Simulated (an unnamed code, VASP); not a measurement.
# One calculation of Cr, two programs

```xyz
2
Lattice="0.0000 2.6558 2.6558 2.6558 0.0000 2.6558 2.6558 2.6558 0.0000" Properties=species:S:1:pos:R:3 pbc="T T T"
Cr    0.6640    0.6640    0.6640
Cr    4.6477    4.6477    4.6477
```

Alike in both runs: task single point; functional BLYP; k mesh 12 × 12 × 12; occupations fermi-dirac, width 0.1 eV; no spin polarisation.

```csv
,VASP,unnamed code
version,VASP 6.6.1,unnamed code
potentials or method,"VASP PAW PBE potentials, release 64 (Cr_pv)","plane waves (420 eV) with PAW, scalar-relativistic"
plane-wave cutoff (eV),520,420
valence electrons in the cell,24,28
```

|  | VASP | unnamed code | unnamed code less VASP |
| --- | --- | --- | --- |
| pressure (GPa) | -6.0 | -6.1 | -0.06 |

The two sets of potentials don't hold the same shells in valence.

Caveats: the PAW data sets were made with another functional, which shifts forces and pressure a little (VASP); the run has no spin polarisation. Spin polarisation is off, so any magnetic state and its effect on volume and gap are missing.

Cost of the runs:

|  | VASP | unnamed code |
| --- | --- | --- |
| wall time | not given | 0.73 s |
| run on | 1 core | 2 threads |
| processor | Intel Xeon 6975P-C (Granite Rapids) | Intel Xeon 6975P-C (Granite Rapids) |
| launch command | `mpirun -np 1 vasp_std > vasp.out` | `dft run input.yaml --threads 2 --pin off --max-ram 5120MiB --backend cpu --events-out ev --progress --plain --runs-dir out` |

Each time is that of a single run on a host shared with other jobs, which can slow it. A run may also have computed things that aren't shown. The unnamed code was a development build. These times show the scale of the cost.
